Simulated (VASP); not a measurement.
**VASP inputs for LiBr (strained rocksalt)**

INCAR

```
LWAVE = .FALSE.
EDIFF = 1E-7
NSW = 0
NBANDS = 12
LASPH = .TRUE.
METAGGA = R2SCAN
ALGO = Normal
NELM = 120
LREAL = .FALSE.
ISIF = 2
ISMEAR = 0
ENCUT = 520
SIGMA = 0.01
PREC = Accurate
IBRION = -1
LCHARG = .FALSE.
```

KPOINTS

```
KPOINTS created by Atomic Simulation Environment
0
Gamma
8 8 8
0 0 0
```

KPOINTS_OPT

```
special points
6
Reciprocal
0.0000000000 0.0000000000 0.0000000000 1
0.5000000000 0.0000000000 0.5000000000 1
0.6250000000 0.2500000000 0.6250000000 1
0.3750000000 0.3750000000 0.7500000000 1
0.5000000000 0.5000000000 0.5000000000 1
0.5000000000 0.2500000000 0.7500000000 1
```

POSCAR

```
Li Br
 1.0000000000000000
     0.0000000000000000    2.6984715710999998    2.7719354063999999
     2.6984715710999998    0.0000000000000000    2.7719354063999999
     2.6984715710999998    2.6984715710999998    0.0000000000000000
 Li  Br
   1   1
Cartesian
  0.0000000000000000  0.0000000000000000  0.0000000000000000
  2.6984715710999998  2.6984715710999998  2.7719354063999999
```

VASP ran with the recommended PBE PAW datasets (10 valence electrons in the cell).

Estimate the main results of this run.

gap between bands v and c 5.98 eV; least direct gap 5.98 eV; pressure 0.2 GPa.

Band v is the last that the valence electrons fill when counted band by band, and c is the next. Levels in eV from the top of v:

```csv
point,v−1,v,c,c+1
Γ,-0.07,0.00,5.98,11.05
X,-1.39,-1.20,7.08,7.61
K,-1.99,-0.91,7.46,9.65
L,-0.38,-0.30,6.36,8.75
W,-2.29,-1.27,9.01,9.54
```

The r2SCAN single point behind this (2 atoms in its input) needed 2.1 min of wall time on one MPI rank of Intel Xeon Platinum 8488C. Command: `mpirun -np 1 vasp_std`. The host was shared with other jobs, which can slow a run.
